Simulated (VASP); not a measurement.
Si4HO8 (a cell with a defect): single point with r2SCAN

Si4HO8 (a cell with a defect):

```
CELL_PARAMETERS angstrom
7.40000 0.00000 0.00000
0.00000 7.40000 0.00000
0.00000 0.00000 7.40000
ATOMIC_POSITIONS crystal
Si 0.00000 0.00000 0.00000
Si 0.00000 0.50000 0.50000
Si 0.50000 0.50000 0.00000
Si 0.50000 0.00000 0.50000
Si 0.75000 0.25000 0.75000
Si 0.25000 0.25000 0.25000
Si 0.25000 0.75000 0.75000
Si 0.75000 0.75000 0.25000
O 0.12500 0.12500 0.12500
O 0.87500 0.37500 0.62500
O 0.37500 0.62500 0.87500
O 0.62500 0.87500 0.37500
O 0.37500 0.87500 0.62500
O 0.87500 0.62500 0.37500
O 0.62500 0.37500 0.87500
O 0.12500 0.62500 0.62500
O 0.87500 0.87500 0.12500
O 0.37500 0.12500 0.37500
O 0.37500 0.37500 0.12500
O 0.87500 0.12500 0.87500
O 0.62500 0.12500 0.62500
O 0.12500 0.87500 0.87500
O 0.12500 0.37500 0.37500
O 0.62500 0.62500 0.12500
H 0.44932 0.50000 0.50000
H 0.55068 0.50000 0.50000
```

The cell was built by a generator and needn't be a form met in nature.

```json
{
  "Program": "VASP 6.6.1",
  "Task": "single point",
  "Functional": "r2SCAN",
  "Potentials or basis": "VASP PAW PBE potentials, release 64 (Si, O, H)",
  "Cutoff": "450 eV",
  "k mesh": "2 × 2 × 2",
  "Occupations": "gaussian, width 0.02 eV",
  "Spin": "no spin polarisation",
  "Further INCAR settings": "ALGO = Normal; EDIFF = 1e-06; NBANDS = 84"
}
```

The largest force is 0.297 eV/Å and the band gap on the k mesh is 6.28 eV, indirect (least direct gap 6.29 eV).

Forces on the atoms (eV/Å):
```
Si   0.000  0.000  0.000
Si   0.000  0.000  0.000
Si   0.000  0.000  0.000
Si   0.000  0.000  0.000
Si  -0.074 -0.042  0.042
Si   0.074 -0.042 -0.042
Si   0.074  0.042  0.042
Si  -0.074  0.042 -0.042
O   -0.008  0.005  0.005
O    0.025  0.027 -0.027
O   -0.029  0.012  0.024
O    0.029  0.024 -0.012
O   -0.029  0.024  0.012
O    0.025 -0.027  0.027
O    0.029 -0.012  0.024
O   -0.025 -0.027 -0.027
O    0.008 -0.005  0.005
O   -0.029 -0.024 -0.012
O   -0.029 -0.012 -0.024
O    0.008  0.005 -0.005
O    0.029 -0.024  0.012
O   -0.008 -0.005 -0.005
O   -0.025  0.027  0.027
O    0.029  0.012 -0.024
H    0.297  0.000  0.000
H   -0.297  0.000  0.000
```

Levels at points of the mesh, in eV from the valence-band top:
```tsv
k point	band 63	band 64	band 65	band 66	band 67	band 68
(0.00, 0.00, 0.00)	-0.02	-0.02	-0.02	6.28	8.45	8.81
(0.50, 0.00, 0.00)	-0.41	-0.37	-0.37	6.89	7.42	8.99
(0.00, 0.50, 0.00)	-0.40	-0.38	-0.38	7.01	7.41	8.75
(0.50, 0.50, 0.00)	-0.27	-0.25	-0.25	7.58	7.81	7.88
(0.00, 0.50, 0.50)	-0.28	-0.25	-0.24	7.80	7.80	7.89
(0.50, 0.50, 0.50)	-0.02	-0.02	0.00	7.93	8.34	8.34
```

It took 24 min on 1 thread of Intel(R) Xeon(R) Platinum 8488C (Sapphire Rapids) (shared host), peak memory 0.5 GiB.

Caveat: the k mesh is coarse (spacing up to 0.42 Å⁻¹), so the values aren't converged; the PAW data sets were made with another functional, which shifts forces and pressure a little. r2SCAN opens gaps a little over a GGA but as a rule still falls short of measured ones.
